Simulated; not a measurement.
Method: DFT PBE, scalar-relativistic, plane waves, PAW. All cells share a 420 eV cutoff and Γ-centred k meshes spaced at most about 0.3 Å⁻¹ (about 0.25 or finer for metals, 2π included). No spin polarisation.

Temperature and zero-point effects are left out.

Two relaxed structures of TiAl₃:

A.

```
Ti Al
1.0
    -1.94938    1.94938    8.33104
     1.94938   -1.94938    8.33104
     1.94938    1.94938   -8.33104
Ti Al
2 6
Cartesian
  0.0000 0.0000 1.9835
  0.0000 0.0000 14.6786
  0.0000 1.9494 0.0000
  1.9494 0.0000 0.0000
  0.0000 1.9494 4.1655
  0.0000 0.0000 10.4125
  1.9494 0.0000 4.1655
  0.0000 0.0000 6.2496
```

B.

```
Ti Al
1.0
    -1.92273    1.92273    4.31118
     1.92273   -1.92273    4.31118
     1.92273    1.92273   -4.31118
Ti Al
1 3
Direct
  0.00000 0.00000 0.00000
  0.50000 0.50000 0.00000
  0.75000 0.25000 0.50000
  0.25000 0.75000 0.50000
```

**Question.** Which is lower in energy, and by how much?

**Answer.** They are level within the accuracy (5 meV/atom apart, with A the lower in these runs). A has Ti and Al ordered on fcc sites, space group I4/mmm (No. 139), 15.8 Å³/atom and no gap on its mesh; B has the TiAl3 (D0_22) type, space group I4/mmm (No. 139), 15.9 Å³/atom and no gap. In A, Ti has 12 Al at 2.76–2.93 Å; Al on a site of symmetry mmm has 8 Al at 2.76–2.85 Å and 4 Ti at 2.78 Å; Al on a site of symmetry -4m2 is surrounded by 8 Al at 2.76–2.85 Å and 4 Ti at 2.93 Å; 1 more site not described. In B, Ti has 4 Al at 2.72 Å and 8 Al at 2.89 Å; around Al on a site of symmetry 4/mmm lie 4 Ti at 2.72 Å and 8 Al at 2.89 Å; Al on a site of symmetry -4m2 has 4 Al at 2.72 Å, 4 Al at 2.89 Å and 4 Ti at 2.89 Å. Origin: A, invented; B, reached from a Materials Project cell, among other starts. Checks on B: no imaginary mode at Γ (other wave vectors untested).

The k mesh leaves some 4 meV/atom of noise in the energy of each metallic cell. Cells relaxed within their symmetry can be saddle points.
